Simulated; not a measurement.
Free-standing sheet of BPF2 (a trial structure of the chair type), cell area 9.315 Å²:

```xyz
4
Lattice="3.2796 0.0000 0.0000 -1.6398 2.8402 0.0000 0.0000 0.0000 32.0000" Properties=species:S:1:pos:R:3 pbc="T T F"
B     0.0000    1.8935   16.3110
P     1.6398    0.9467   15.6837
F     0.0000    1.8935   17.6968
F     1.6398    0.9467   14.0784
```

Theory: DFT PBE+D3(BJ), scalar-relativistic, plane waves, PAW. Plane waves to 420 eV, a k mesh through Γ of 9×9×1 on the computed 4-atom cell and Gaussian smearing (0.02 eV); no spin polarisation. No periodic images along c.

In an external field along +c, atoms held, its energy changes by 8.165 meV a cell at +0.2 V/Å and by -15.200 meV at −0.2 V/Å.

Task: What dipole and polarisability along c does the sheet have?

Result: ΔE = −pF − αF²/2. The odd part gives p = −[ΔE(+F) − ΔE(−F)]/(2F) = -0.0584 e·Å a cell (-0.281 D; the two faces differ). The even part gives α = −[ΔE(+F) + ΔE(−F)]/F² = 0.1759 e·Å²/V.

Task: What thickness does that polarisability stand for?

Result: α/(ε0·A) = 0.1759 × 180.95/9.315 = 3.42 Å. For a slab of thickness t and dielectric constant ε this equals t(1 − 1/ε), so it is the thickness over which the sheet would screen the field wholly.

Task: Predict the energy change at +0.35 V/Å.

Result: −p·0.35 − α·0.35²/2 = 9.67 meV; the calculation gives 9.67 meV, so the response is still linear.

Timing: 4 timed runs behind this (PBE+D3(BJ) single point; inputs of 4 atoms) needed 4.7 to 44 s of wall time each, on one thread (processor not recorded). The program was a development build.
